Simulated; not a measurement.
# Ti3AlN: what a guessed cell relaxes into, part 2 of 2

Where does this trial cell of Ti3AlN go when cell and atoms are let free?

DFT PBE, scalar-relativistic, plane waves, PAW. The steps go on from the part before.

### Step 4. Final relaxation

The end of the coarse run is made exact in the group found at a tolerance of 0.06 Å and reduced to its primitive cell.

The input, input.yaml:

```yaml
crystal:
  lattice:
    - [4.6693299557, 0.0, 0.0]
    - [0.0, 4.6693299557, 0.0]
    - [0.0, 0.0, 4.6693299557]
  atoms:
    - { symbol: Ti, position: [0.0, 0.5, 0.5], spin: 0.64 }
    - { symbol: Ti, position: [0.5, 0.0, 0.5], spin: 0.64 }
    - { symbol: Ti, position: [0.5, 0.5, 0.0], spin: 0.64 }
    - { symbol: Al, position: [0.5, 0.5, 0.5] }
    - { symbol: "N", position: [0.0, 0.0, 0.0], spin: -0.48 }
basis:
  ecutwfc: 420
kpoints:
  mp_grid: { grid: [8, 8, 8] }
hamiltonian:
  xc: pbe
scf:
  occupations: { method: gaussian, width: 0.1 }
output:
  forces: true
  stress: true
  eigenvalues: true
  populations: true
  write_density: true
  write_potential: true
  elf: true
  volumetric_format: npy
magnetization:
  spin_polarized: true
relax:
  adjacent_minimum: "off"
  f_tol: 0.01
  max_steps: 80
  cell: { stress_tol: 0.05 }
```

Started as:

```sh
$ dft run input.yaml --threads 1 --pin off --max-ram 2560MiB --backend cpu --events-out ev --progress --plain --runs-dir out
```

What it wrote:

```text
Warning: RAYON_NUM_THREADS=1 ignored (pool sized by the plan → 1); use --threads N
Engine: dft, x86_64-unknown-linux-gnu
Pseudopotentials: kind: paw
Pseudopotential: Ti, paw, valence charge 12, recommended cutoff 420 eV (normal), Ti.paw
Pseudopotential: Al, paw, valence charge 3, recommended cutoff 420 eV (normal), Al.paw
Pseudopotential: N, paw, valence charge 5, recommended cutoff 420 eV (normal), N.paw
Functional definition: PBE
  parameter kappa = 0.804
  parameter beta = 0.06672455060314922
  exchange = pbe_x(kappa = kappa, mu = beta*pi^2/3)
  correlation = pbe_c(beta = beta)
Crystal: 5 atoms, lattice volume = 101.804 Å³
Basis set: ecut = 420 eV, 1935 PW (Γ), exchange–correlation on 64×64×64 points (8 copies of the dense FFT grid, shifted against one another)
Bands: 29, of which v1, the nominal top of the filled ones, is band 22 counted from 1 (21 counted from 0)
Symmetry: 48 space group operations
Space group: Pm-3m (ITA 221), of the structure as read, at distance tolerance 4.7e-5 Å
Magnetic group: BNS 221.92 (UNI 1594), of the structure as read, at distance tolerance 4.7e-5 Å
k-points: 35 of 512
Non-local potential: Ti, projectors of the file, l = 0: 3, l = 1: 2, l = 2: 3, l = 3: 1
Non-local potential: Al, projectors of the file, l = 0: 2, l = 1: 2, l = 2: 1
Non-local potential: N, projectors of the file, l = 0: 2, l = 1: 2, l = 2: 1
PAW form: soft (Blöchl's): semilocal exchange-correlation on the pseudo side does not see the compensation charge
PAW one-centre angular grid: Ti, 590 points (default); XC on 64 Gauss nodes
PAW one-centre angular grid: Al, 110 points (default); XC on 64 Gauss nodes
PAW one-centre angular grid: N, 110 points (default); XC on 64 Gauss nodes
Initial density: superposition of atomic densities (chi_scale 0.1, normalization cell, long waves kept (reshape's long-wave potential 0.04 eV rms))
Starting moments: Σ|m| = 2.4 μB on 4 of 5 sites
Initial wavefunctions: pseudopotential atomic-orbital guess
Functional: x = pbe(κ = 0.804, μ = 0.2195149727645171), c = pbe(β = 0.06672455060314922)
SCF iter   1: F=—  HF=-8404.429842 eV  |F-HF|=—  |Δ(HF+E_count)|=         —  Δρ=8.27e-2 (↑6.67e-2 ↓8.27e-2)  dr2=5.43e1  dr2_m=9.08e-2  M=1.283 μB ∫|m|=1.757 μB  β_m=0.30  ethr=3.10e-3  ⟨swp⟩=5.8  Hψ=8444  notcnv=0
Mixer restart at iter 1: flushing history
preconditioner: auto → Kerker (q_TF=auto, 2.372 Å⁻¹)  [metal: Δε(μ)=0.014 eV  Ē_g=4.495 eV  σ=0.100 eV  W_gap=0.08  n_scr=26 (ndim 8)  ℏωp=16.5 eV  f_vac=0.000  D(μ)=6.11/eV (n_scr^D=56)]
spin=Collinear: Kerker preconditioning applied to the charge; magnetization (m = ρ↑ − ρ↓) channel mixes plain (no charge-response kernel on spin).
SCF iter   2: F=—  HF=-8412.782620 eV  |F-HF|=—  |Δ(HF+E_count)|=    8.35e0  Δρ=2.58e-2 (↑2.47e-2 ↓2.58e-2)  dr2=7.58e0  dr2_m=2.29e-2  M=1.473 μB ∫|m|=2.083 μB  β_m=0.34  ethr=3.10e-3  ⟨swp⟩=3.7  Hψ=4546  notcnv=0  defer=63
SCF iter   3: F=—  HF=-8411.705345 eV  |F-HF|=—  |Δ(HF+E_count)|=    1.08e0  Δρ=1.72e-2 (↑1.55e-2 ↓1.72e-2)  dr2=3.13e0  dr2_m=7.24e-3  M=1.548 μB ∫|m|=2.152 μB  β_m=0.56  ethr=3.10e-3  ⟨swp⟩=2.6  Hψ=3540  notcnv=0  defer=65
SCF iter   4: F=—  HF=-8411.668287 eV  |F-HF|=—  |Δ(HF+E_count)|=   3.71e-2  Δρ=7.86e-3 (↑7.86e-3 ↓7.38e-3)  dr2=3.54e-1  dr2_m=1.53e-3  M=1.737 μB ∫|m|=2.286 μB  β_m=0.63  ethr=3.10e-3  ⟨swp⟩=2.7  Hψ=3575  notcnv=0  defer=59
SCF iter   5: F=—  HF=-8411.831356 eV  |F-HF|=—  |Δ(HF+E_count)|=   1.63e-1  Δρ=4.05e-3 (↑3.35e-3 ↓4.05e-3)  dr2=8.83e-2  dr2_m=2.44e-3  M=1.878 μB ∫|m|=2.410 μB  β_m=0.82  ethr=8.04e-4  ⟨swp⟩=2.7  Hψ=3778  notcnv=0  defer=55
SCF iter   6: F=—  HF=-8411.861867 eV  |F-HF|=—  |Δ(HF+E_count)|=         —  Δρ=3.69e-3 (↑3.69e-3 ↓3.60e-3)  dr2=3.02e-3  dr2_m=1.19e-2  M=2.200 μB ∫|m|=2.793 μB  β_m=0.82  ethr=2.01e-4  ⟨swp⟩=2.4  Hψ=2914  notcnv=0  defer=52
Mixer restart at iter 6: flushing history
SCF iter   7: F=—  HF=-8411.865834 eV  |F-HF|=—  |Δ(HF+E_count)|=   3.97e-3  Δρ=2.62e-3 (↑2.62e-3 ↓2.04e-3)  dr2=1.13e-3  dr2_m=4.88e-3  M=2.298 μB ∫|m|=2.957 μB  β_m=0.77  ethr=6.87e-6  ⟨swp⟩=2.3  Hψ=2834  notcnv=0  defer=52
SCF iter   8: F=—  HF=-8411.869853 eV  |F-HF|=—  |Δ(HF+E_count)|=   4.02e-3  Δρ=1.12e-3 (↑6.98e-4 ↓1.12e-3)  dr2=6.04e-4  dr2_m=6.26e-4  M=2.387 μB ∫|m|=3.148 μB  β_m=0.92  ethr=2.56e-6  ⟨swp⟩=2.9  Hψ=3968  notcnv=0  defer=52
SCF iter   9: F=—  HF=-8411.871114 eV  |F-HF|=—  |Δ(HF+E_count)|=   1.26e-3  Δρ=8.06e-4 (↑8.06e-4 ↓5.81e-4)  dr2=2.05e-4  dr2_m=4.23e-4  M=2.416 μB ∫|m|=3.227 μB  β_m=0.96  ethr=1.37e-6  ⟨swp⟩=2.5  Hψ=3859  notcnv=0  defer=52
SCF iter  10: F=—  HF=-8411.871417 eV  |F-HF|=—  |Δ(HF+E_count)|=   3.03e-4  Δρ=2.08e-4 (↑2.08e-4 ↓1.65e-4)  dr2=2.12e-5  dr2_m=2.67e-5  M=2.436 μB ∫|m|=3.313 μB  β_m=0.98  ethr=4.66e-7  ⟨swp⟩=3.0  Hψ=4226  notcnv=0  defer=51
SCF iter  11: F=—  HF=-8411.871410 eV  |F-HF|=—  |Δ(HF+E_count)|=   6.91e-6  Δρ=7.68e-5 (↑7.68e-5 ↓7.30e-5)  dr2=9.31e-6  dr2_m=2.80e-6  M=2.440 μB ∫|m|=3.334 μB  β_m=0.99  ethr=4.81e-8  ⟨swp⟩=3.0  Hψ=4060  notcnv=0  defer=51
SCF iter  12: F=—  HF=-8411.871417 eV  |F-HF|=—  |Δ(HF+E_count)|=   6.85e-6  Δρ=2.60e-5 (↑2.60e-5 ↓2.00e-5)  dr2=2.05e-6  dr2_m=1.72e-7  M=2.437 μB ∫|m|=3.334 μB  β_m=1.00  ethr=2.12e-8  ⟨swp⟩=3.0  Hψ=4011  notcnv=0  defer=51
SCF iter  13: F=—  HF=-8411.871417 eV  |F-HF|=—  |Δ(HF+E_count)|=   7.18e-7  Δρ=1.07e-5 (↑1.07e-5 ↓6.34e-6)  dr2=3.52e-7  dr2_m=8.99e-9  M=2.436 μB ∫|m|=3.331 μB  β_m=0.98  ethr=4.67e-9  ⟨swp⟩=2.4  Hψ=2883  notcnv=0  defer=51
SCF iter  14: F=—  HF=-8411.871418 eV  |F-HF|=—  |Δ(HF+E_count)|=   2.41e-7  Δρ=2.30e-6 (↑2.30e-6 ↓2.01e-6)  dr2=2.72e-8  dr2_m=2.54e-10  M=2.436 μB ∫|m|=3.331 μB  β_m=0.99  ethr=7.99e-10  ⟨swp⟩=2.0  Hψ=2605  notcnv=0  defer=51
iter 15 did not close the SCF: its close was put off until two iterations running show no level that it waits for move by more than its bar (scf_convergence_deferred on its scf_iter line)
SCF iter  15: F=-8411.871418 eV  HF=-8411.871418 eV  |F-HF|=4.16e-9  |Δ(HF+E_count)|=   1.45e-8  Δρ=8.06e-7 (↑7.32e-7 ↓8.06e-7)  dr2=4.60e-9  dr2_m=1.89e-11  M=2.436 μB ∫|m|=3.331 μB  β_m=0.95  ethr=6.18e-11  ⟨swp⟩=10.0  Hψ=12505  notcnv=0
iter 16 did not close the SCF: its close was put off until two iterations running show no level that it waits for move by more than its bar (scf_convergence_deferred on its scf_iter line)
SCF iter  16: F=-8411.871418 eV  HF=-8411.871418 eV  |F-HF|=1.82e-12  |Δ(HF+E_count)|=  2.02e-10  Δρ=8.92e-8 (↑7.63e-8 ↓8.92e-8)  dr2=3.22e-11  dr2_m=1.48e-12  M=2.436 μB ∫|m|=3.331 μB  β_m=0.98  ethr=1.05e-11  ⟨swp⟩=4.5  Hψ=8572  notcnv=0
SCF iter  17: F=-8411.871418 eV  HF=-8411.871418 eV  |F-HF|=3.64e-11  |Δ(HF+E_count)|=  2.36e-11  Δρ=8.55e-8 (↑7.10e-8 ↓8.55e-8)  dr2=3.83e-11  dr2_m=1.13e-12  M=2.436 μB ∫|m|=3.331 μB  ethr=1.00e-12  ⟨swp⟩=3.8  Hψ=8100  notcnv=0
the search or the solves at the SCF's close seem to have found levels that the self-consistency loop had missed (the run counts 1). By its estimate they hold under 1e-12 electrons; where the run keeps them, the occupations were computed again with them
SCF 1 converged in 17 iterations: F = -8411.871418 eV  dr2 = 3.83e-11
relax step   1: F+E_penalty+E_count = -8411.87141757 eV  Δ(F+E_penalty+E_count) = +0.000e0 eV  max|allowed force component| = 3.148e-29 eV/Å  Δτ_max = 0.0000 Å  P = -0.016 GPa  Ω = 101.804 Å³  (17 SCF iters, accepted)
Initial density: handed on by an earlier stage of this run
Starting moments: Σ|m| = 2.4 μB on 4 of 5 sites; this step starts from the density that it was given
Initial wavefunctions: pseudopotential atomic-orbital guess (no wavefunctions were taken with the density)
iter 1 solved again at ethr=2.04e-7 eV; its pass at ethr=3.10e-3 eV (dr2=9.00e-5 eV) is discarded
SCF iter   1: F=—  HF=-8411.871420 eV  |F-HF|=—  |Δ(HF+E_count)|=         —  Δρ=6.31e-7 (↑6.31e-7 ↓2.02e-7)  dr2=3.45e-10  dr2_m=1.01e-10  M=2.436 μB ∫|m|=3.331 μB  β_m=0.65  ethr=2.04e-7  ⟨swp⟩=3.2  Hψ=13452  notcnv=0
eigensolver tolerance schedule: the retry pair's looser diagonalisation over-reported the residual by 260654.35 of it (diagonalisation noise at an unbounded share of the residual, at the tolerance the schedule requests for it); recorded, not acted on — ethr = c·dr2/N_el stays at c = 1.0e-1
preconditioner: auto → none  [metal: Δε(μ)=0.004 eV  Ē_g=3.871 eV  σ=0.100 eV  W_gap=0.02  n_scr=6 (ndim 8)  ℏωp=16.5 eV  f_vac=0.000  D(μ)=5.49/eV (n_scr^D=56)]
SCF iter   2: F=—  HF=-8411.871418 eV  |F-HF|=—  |Δ(HF+E_count)|=   2.48e-6  Δρ=6.27e-7 (↑6.27e-7 ↓2.13e-7)  dr2=1.24e-9  dr2_m=5.11e-11  M=2.436 μB ∫|m|=3.331 μB  β_m=0.30  ethr=1.00e-12  ⟨swp⟩=3.9  Hψ=4654  notcnv=0
SCF iter   3: F=—  HF=-8411.871418 eV  |F-HF|=—  |Δ(HF+E_count)|=  1.44e-10  Δρ=2.23e-7 (↑2.23e-7 ↓8.28e-8)  dr2=8.19e-11  dr2_m=1.01e-11  M=2.436 μB ∫|m|=3.331 μB  β_m=0.29  ethr=1.00e-12  ⟨swp⟩=2.0  Hψ=2760  notcnv=0
SCF iter   4: F=-8411.871418 eV  HF=-8411.871418 eV  |F-HF|=2.18e-11  |Δ(HF+E_count)|=  5.46e-12  Δρ=1.70e-7 (↑1.70e-7 ↓7.08e-8)  dr2=4.71e-11  dr2_m=6.27e-12  M=2.436 μB ∫|m|=3.331 μB  ethr=1.00e-12  ⟨swp⟩=4.0  Hψ=7558  notcnv=0
SCF 2 converged in 4 iterations: F = -8411.871418 eV  dr2 = 4.71e-11
relax step   2: F+E_penalty+E_count = -8411.87141757 eV  Δ(F+E_penalty+E_count) = -7.276e-12 eV  max|allowed force component| = 3.747e-29 eV/Å  Δτ_max = 0.0000 Å  P = -0.016 GPa  Ω = 101.804 Å³  stress off target by 1.56e-2 GPa  SCF on the basis re-selected at this cell (its energy is not comparable with the rows above)  (4 SCF iters)
basis re-selected at this cell: Δ(F+E_penalty+E_count) = -7.276e-12 eV, ΔP = -0.000 GPa vs the last step (what re-selecting the basis moved, of the pressure what is left beyond the Pulay correction that the steps carried, after the strain that the cell walked since its last selection, with what the two solves' SCF thresholds leave and, on support functions, any second-order correction that the steps lacked; it is no measure of the basis error at this ecutwfc). This SCF's stress stands 1.56e-2 GPa from its target on what of the cell is left free (relax.cell.stress_tol is 5.00e-2 GPa) and its largest allowed force component is 3.75e-29 eV/Å (relax.f_tol is 1.00e-2 eV/Å): within both
SCF converged after 4 iterations
Magnetization: 2.4356 μB (23.2178 up, 20.7822 down)
Absolute magnetization: 3.3332 μB (∫|ρ↑−ρ↓|, with the PAW one-centre terms)
Spin contamination: 0.1383 ħ² per cell (⟨S²⟩ above its minimum at these occupations)
Per-site moments (μB) at R_I (Å): [(0.5542034743411691, 0.9630493033631251), (0.5542034743411696, 0.9630493033631251), (0.5542034743411697, 0.9630493033631251), (-0.0005779908705369053, 0.9630493033631251), (-0.43597628010827244, 1.3619573860500926)]
Free energy (F): -8411.871418 eV
Harris-Foulkes:  -8411.871418 eV  (|F-HF|=2.18e-11)
Internal energy: -8411.843989 eV  (E = F + TS)
E sigma→0 (E₀):  -8411.857703 eV
Entropy (-TS):   -0.027428 eV (-5.486 meV/atom)
Fermi energy:    7.601690 eV
--- Per-component energies (eV) ---
  E_band       = -673.467423
  E_kinetic    = 952.908950
  E_local      = -3529.861649  (includes V_loc(G=0)·N_el)
  E_nonlocal   = 90.471149
  E_hartree    = 1405.389399
  E_xc         = -384.792426
  E_vxc        = -460.759783  (∫ρ·V_xc dr)
  E_paw        = -3738.778126  (= ΣΔE_a)
  E_vpaw       = -537.005164  (= ΣTr[D̂ρ^β])
  E_aug_tail   = 0.000427  (compensation charges beyond the density's cutoff)
  E_ewald      = -3207.181714
  E_smearing   = -0.027428  (= −TS)
  E_closure    = -0.000000  (closes the sum)
  Σ components = -8411.871418   (vs F -8411.871418, Δ=0.00e0)
--- Forces (eV/Å), atoms counted from 1 ---
  atom   1  Ti     0.00000000     0.00000000     0.00000000
  atom   2  Ti    -0.00000000    -0.00000000    -0.00000000
  atom   3  Ti     0.00000000     0.00000000    -0.00000000
  atom   4  Al     0.00000000     0.00000000    -0.00000000
  atom   5  N     -0.00000000    -0.00000000    -0.00000000
  max |Σ_I F_I| component: 6.51e-29 eV/Å
--- Stress (GPa, compression-positive) ---
       -0.015644       0.000000       0.000000
       -0.000000      -0.015644       0.000000
        0.000000      -0.000000      -0.015644
  P = ⅓ Tr σ = -0.0156 GPa (-0.156 kbar)
--- Band table (eV; the first three rows and the last of 70) ---
  k-point 0 ↑: bands = ["-49.9682", "-49.9429", "-49.9429", "-26.3290", "-26.3290", "-26.3290", "-26.2901", "-26.2901", "-26.2901", "-26.0693", "-26.0693", "-26.0693", "-4.2712", "0.5877", "6.1148", "6.1148", "6.1148", "6.2108", "6.2549", "6.2549", "6.2549", "6.5003", "6.5003", "8.2582", "8.2582", "8.5313", "8.5313", "8.5313", "8.7721"]
  k-point 1 ↑: bands = ["-49.9674", "-49.9437", "-49.9429", "-26.3270", "-26.3270", "-26.3267", "-26.2909", "-26.2909", "-26.2903", "-26.0732", "-26.0705", "-26.0705", "-4.2597", "0.6617", "5.7315", "6.0851", "6.0851", "6.1374", "6.2571", "6.2696", "6.2696", "6.5858", "6.9015", "7.7968", "8.2629", "8.4873", "8.4873", "8.4963", "8.6279"]
  k-point 2 ↑: bands = ["-49.9649", "-49.9459", "-49.9429", "-26.3216", "-26.3216", "-26.3207", "-26.2933", "-26.2933", "-26.2908", "-26.0829", "-26.0737", "-26.0737", "-4.2316", "0.8572", "5.2449", "5.9971", "6.0190", "6.0190", "6.1948", "6.3075", "6.3075", "6.8228", "7.0598", "7.6546", "8.1375", "8.1375", "8.2742", "8.4093", "8.7711"]
  k-point 34 ↓: bands = ["-49.3298", "-49.3298", "-49.3298", "-25.7530", "-25.6578", "-25.6578", "-25.6578", "-25.5519", "-25.5519", "-25.5506", "-25.5506", "-25.5506", "-4.7983", "3.6275", "4.5253", "4.5253", "4.5253", "5.5904", "5.5904", "5.5904", "7.8182", "8.3310", "8.3310", "8.3310", "8.5415", "8.5415", "8.5415", "9.4022", "9.4022"]
--- Relaxed structure (1 steps of the walk, 1 accepted, 1 SCFs on fresh bases) ---
  F+E_penalty+E_count = -8411.87141757 eV   max|allowed force component| = 3.747e-29 eV/Å   (the final SCF, on the basis selected at the relaxed cell)
  cell:  # Å, volume = 101.8037 Å³
    - [4.6693299557, 0.0, 0.0]
    - [0.0, 4.6693299557, 0.0]
    - [0.0, 0.0, 4.6693299557]
  atoms:
    - { symbol: Ti, position: [0.0, 0.5, 0.5] }
    - { symbol: Ti, position: [0.5, 0.0, 0.5] }
    - { symbol: Ti, position: [0.5, 0.5, 0.0] }
    - { symbol: Al, position: [0.5, 0.5, 0.5] }
    - { symbol: N, position: [0.0, 0.0, 0.0] }
--- Löwdin populations: 5 sites ---
  site symbol       q [e]    m [muB]
     0     Ti     11.3219     0.9209
     1     Ti     11.3219     0.9209
     2     Ti     11.3219     0.9209
     3     Al      3.8646     0.0181
     4      N      5.7690    -0.4816
  spilling = 0.009110 (of n_electrons = 44.000000)
```

Wall time 19 s (1 thread of Intel Xeon 6975P-C (Granite Rapids), shared host); peak memory 0.53 GiB.

Step by step:

| step | E - E(step 1) (eV/cell) | largest force component (eV/Å) | pressure (GPa) | volume (Å³) |
| --- | --- | --- | --- | --- |
| 1 | 0.0000 | 0.0000 | -0.02 | 101.80 |
| 2 | 0.0000 | 0.0000 | -0.02 | 101.80 |

Step 1 is the start. Step 2 repeats the geometry before it on a plane-wave basis chosen anew for that cell, so its energy need not be comparable with the rows above.

|  | before | after | change |
| --- | --- | --- | --- |
| a (Å) | 4.669 | 4.669 | 0.0 % |
| b (Å) | 4.669 | 4.669 | 0.0 % |
| c (Å) | 4.669 | 4.669 | 0.0 % |
| volume (Å³/atom) | 20.36 | 20.36 | 0.0 % |
| shortest distance (Å) | 2.335 | 2.335 | 0.0 % |
| space group (0.01 Å) | Pm-3m | Pm-3m | same |

Forces and stress were held to the start's 48 operations: a distortion of lower symmetry was not tested.

Site by site:

```
atom  moment in the atom's sphere (μB)  Löwdin electrons
 Ti1                              0.55             11.32
 Ti2                              0.55             11.32
 Ti3                              0.55             11.32
 Al4                              0.00              3.86
  N5                             -0.44              5.77
```

The Löwdin counts miss 0.40 of the 44 electrons, which the atomic orbitals do not span, so they are no charges.

Density in a lattice plane of the grid's cell (edges 4.67 and 4.67 Å, at 0.500 of the third edge), which holds Ti and Al.

Ten even steps from '0' (0.04 e/Å³) to '9' (10.24 e/Å³):
```
000000000268986200000000
000000000135553100000000
000000000011211000000000
000000000000000000000000
000000000000000000000000
000000000000000000000000
211000000000000000000011
553100000000000000000135
986200000000000000000268
997310000000000000001379
986200000000000000000268
553100000000000000000135
211000000000000000000011
000000000000000000000000
000000000000000000000000
000000000000000000000000
000000000011211000000000
000000000135553100000000
000000000268986200000000
000000001379997310000000
```
Columns run along the first of these edges and rows up along the second, over one cell in 24 and 20 even steps from the bottom left corner. Atoms in the plane (fractional): Ti at (0.00, 0.50), Ti at (0.50, 0.00), Al at (0.50, 0.50).

ELF in the same plane.

Ten even steps from '0' (0.00) to '9' (0.72):
```
333211026984148962011233
223322114787678741122332
122333322456665422333322
111245543333333334554211
001136887643334678863110
332225899976567999852223
776423699964346999632467
788732588620002688523788
247842466201210266424874
005752364102320146325750
247842466201210266424874
788732588620002688523788
776423699964346999632467
332225899976567999852223
001136887643334678863110
111245543333333334554211
122333322456665422333322
223322114787678741122332
333211026984148962011233
333210026961016962001233
```
Columns run along the first of these edges and rows up along the second, over one cell in 24 and 20 even steps from the bottom left corner. Atoms in the plane (fractional): Ti at (0.00, 0.50), Ti at (0.50, 0.00), Al at (0.50, 0.50).

Both are smooth fields of the valence electrons: close to the nuclei they are not physical.

Spin density (up less down) in a lattice plane of the grid's cell (edges 4.67 and 4.67 Å, at 0.500 of the third edge), which holds Ti and Al.

Values in e/Å³, 12 rows by 12 columns:
```
0.02 0.02 0.03 0.04 0.09 0.21 0.28 0.21 0.09 0.04 0.03 0.02
0.03 0.03 0.03 0.03 0.03 0.04 0.03 0.04 0.03 0.03 0.03 0.03
0.05 0.04 0.03 0.02 0.01 0.01 0.00 0.01 0.01 0.02 0.03 0.04
0.16 0.09 0.03 0.01 0.00 0.00 0.00 0.00 0.00 0.01 0.03 0.09
0.40 0.21 0.04 0.01 0.00 0.00 0.00 0.00 0.00 0.01 0.04 0.21
0.58 0.28 0.03 0.00 0.00 0.00 0.00 0.00 0.00 0.00 0.03 0.28
0.40 0.21 0.04 0.01 0.00 0.00 0.00 0.00 0.00 0.01 0.04 0.21
0.16 0.09 0.03 0.01 0.00 0.00 0.00 0.00 0.00 0.01 0.03 0.09
0.05 0.04 0.03 0.02 0.01 0.01 0.00 0.01 0.01 0.02 0.03 0.04
0.03 0.03 0.03 0.03 0.03 0.04 0.03 0.04 0.03 0.03 0.03 0.03
0.02 0.02 0.03 0.04 0.09 0.21 0.28 0.21 0.09 0.04 0.03 0.02
0.02 0.02 0.03 0.05 0.16 0.40 0.58 0.40 0.16 0.05 0.03 0.02
```
Columns run along the first of these edges and rows up along the second, over one cell in 12 and 12 even steps from the bottom left corner. Atoms in the plane (fractional): Ti at (0.00, 0.50), Ti at (0.50, 0.00), Al at (0.50, 0.50).

Outside the cores ELF peaks at 0.84 in the shell around N, 0.6 Å from N; 0.77 beside Al, off the lines to its neighbours, 1.2 Å from Al.

### Step 5. Outcome

This closing draws on all 2 parts. Changes of volume or cell count from the first structure of part 1.

```
                                                              quantity                                                                      value
                                symmetry at the end (tolerance 0.05 Å)                                                space group Pm-3m (No. 221)
                                                     conventional cell  a = 4.669 Å, b = 4.669 Å, c = 4.669 Å, α = 90.00°, β = 90.00°, γ = 90.00°
                                                                volume                                                              20.36 Å³/atom
energy over the elements (uncorrected; H, N, O, F and Cl as molecules)                                                              +1.73 eV/atom
                                                       gap on the mesh                                                               none (metal)
                                                          total moment                                                               2.44 μB/cell
```

In words: The space group Pm-3m (No. 221) is kept, and the volume per atom grows by 45.9 % from the first guess. With a positive formation energy it can't be a ground state. No finished test with a distortion of lower symmetry is shown, so the end may be a saddle point. Other magnetic orders were not searched.
